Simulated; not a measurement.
Elements on the sites of an ideal zinc blende lattice, at a guessed lattice constant:

```yaml
crystal:
  lattice:
    - [2.11888, 2.11888, 4.23775]
    - [-2.11888, -2.11888, 4.23775]
    - [6.35663, -4.23775, 2.11888]
  atoms:
    - { symbol: B, position: [0.20000, 0.00000, 0.60000] }
    - { symbol: B, position: [0.40000, 0.00000, 0.20000] }
    - { symbol: B, position: [0.70000, 0.50000, 0.60000] }
    - { symbol: N, position: [0.57500, 0.87500, 0.60000] }
    - { symbol: N, position: [0.47500, 0.37500, 0.80000] }
    - { symbol: N, position: [0.97500, 0.87500, 0.80000] }
    - { symbol: N, position: [0.37500, 0.87500, 0.00000] }
    - { symbol: N, position: [0.77500, 0.87500, 0.20000] }
    - { symbol: N, position: [0.67500, 0.37500, 0.40000] }
    - { symbol: N, position: [0.17500, 0.87500, 0.40000] }
    - { symbol: N, position: [0.07500, 0.37500, 0.60000] }
    - { symbol: N, position: [0.87500, 0.37500, 0.00000] }
    - { symbol: N, position: [0.27500, 0.37500, 0.20000] }
    - { symbol: Al, position: [0.80000, 0.00000, 0.40000] }
    - { symbol: Ga, position: [0.10000, 0.50000, 0.80000] }
    - { symbol: Ga, position: [0.60000, 0.00000, 0.80000] }
    - { symbol: Ga, position: [0.00000, 0.00000, 0.00000] }
    - { symbol: Ga, position: [0.50000, 0.50000, 0.00000] }
    - { symbol: Ga, position: [0.90000, 0.50000, 0.20000] }
    - { symbol: In, position: [0.30000, 0.50000, 0.40000] }
```

Cell and atoms were relaxed without symmetry on coarser meshes and computed once more. Method: DFT PBE, scalar-relativistic, plane waves, PAW.

Cutoff 420 eV; k points 5×5×3 on the computed 20-atom cell (Γ-centred); Gaussian smearing, width 0.02 eV; no spin polarisation.

The relaxation ran on 3×3×2 (shifted) k points with a smearing of 0.1 eV, from sites shaken by 0.02 Å.

Question: What does the relaxation give?

Answer: A volume of 10.21 Å³/atom and a gap on the mesh of 1.86 eV. It lies 0.46 eV/atom below the elements' standard states (static lattices, no corrections for gases). The atoms leave their sites by 0.25 Å (root mean square) and 0.48 Å at most, and the cell stretches by up to 2.7 % at fixed volume.

```
B N Al Ga In
1.0
     2.26992    2.23760    4.38734
    -2.17462   -2.16605    4.30391
     6.47262   -4.16774    2.20852
B N Al Ga In
3 10 1 5 1
Direct
  0.11521 0.03812 0.58981
  0.38878 0.01575 0.20798
  0.70108 0.48674 0.60351
  0.64023 0.79116 0.59791
  0.50205 0.37968 0.77351
  0.01707 0.88813 0.76141
  0.37127 0.88650 0.03619
  0.72503 0.90175 0.20638
  0.69452 0.36485 0.43464
  0.18206 0.93279 0.40058
  0.03234 0.33261 0.61070
  0.87984 0.38762 0.00041
  0.29361 0.32606 0.18690
  0.79099 0.99223 0.40998
  0.11563 0.49679 0.78557
  0.60558 0.98563 0.79749
  0.00333 0.00502 0.99757
  0.50972 0.49695 0.99362
  0.89729 0.50163 0.21313
  0.30005 0.50962 0.40718
```

The gap is read on a mesh, which can miss the band edges, so it can be too wide.

Cost: 2 runs of about 8.7 core-minutes in all (earlier runs that led there not counted), on Arm Neoverse V2 (shared hosts).